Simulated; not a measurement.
Structure: LuP (honeycomb monolayer), at its r2SCAN minimum. The sheet's in-plane cell has a = 4.458 Å, b = 4.458 Å (γ = 120.0°), and its outermost atoms lie 0.00 Å apart along the normal. Lu has 3 P at 2.57 Å; P has 3 Lu at 2.57 Å.

```xyz
2
Lattice="4.4583 0.0000 0.0000 -2.2291 3.8610 0.0000 0.0000 0.0000 24.6000" Properties=species:S:1:pos:R:3 pbc="T T F"
Lu    0.0000    2.5740    8.1989
P     2.2291    1.2870    8.2011
```
The sheet repeats along a and b alone.

The questions ask for values computed with an electronic-structure code on this geometry. The calculation is non-magnetic, and the structure need not be a phase that has been made.

Given (6×6×1 mesh): The r2SCAN gap is indirect, 2.20 eV (M to Γ), below the direct gap of 2.54 eV at Γ.

(1) How does the gap change from r2SCAN to PBE+SOC (6×6×1)?

(2) What does HSE06 give for the gap (6×6×1 mesh)?

(3) What do these levels agree on?

## Answers

(1) With PBE+SOC the valence top lies at M and the conduction bottom at Γ, 1.77 eV higher; the smallest vertical gap, at Γ, is 2.10 eV. Spin-orbit coupling itself accounts for +0.01 eV. The gap differs by -0.43 eV from r2SCAN's.

(2) HSE06 gives an indirect gap of 2.65 eV, from M to Γ; the least direct gap is 2.95 eV at Γ. The gap differs by +0.45 eV from r2SCAN's.

(3) r2SCAN covers 50 % of the step from PBE to HSE06. For gaps to 0.1 eV, spin-orbit coupling (up to 0.01 eV here) can be left out. Among these functionals the gap stays indirect.

Only the levels marked +SOC include spin-orbit coupling.

The meshes of the hybrids are coarse, so their gaps aren't converged to the digits shown.

Set aside, since their points miss a band edge that the other levels read or their mesh is too coarse: LC-ωPBE.

Timing: 10 timed runs behind this (inputs of 2 atoms) needed 3.1 to 35 s of wall time each (median 7.5 s), on 2 threads of AMD EPYC 7R13 (Zen 3), plus one NVIDIA H100 GPU for 7 of the runs. For example: PBE relaxation, 4.5 s on one NVIDIA H100 GPU, with 2 threads; HSE06 single point, 23 s on one NVIDIA H100 GPU, with 2 threads. The times give a sense of scale, and aren't a controlled comparison. The hosts were shared with other jobs. The program was a development build.
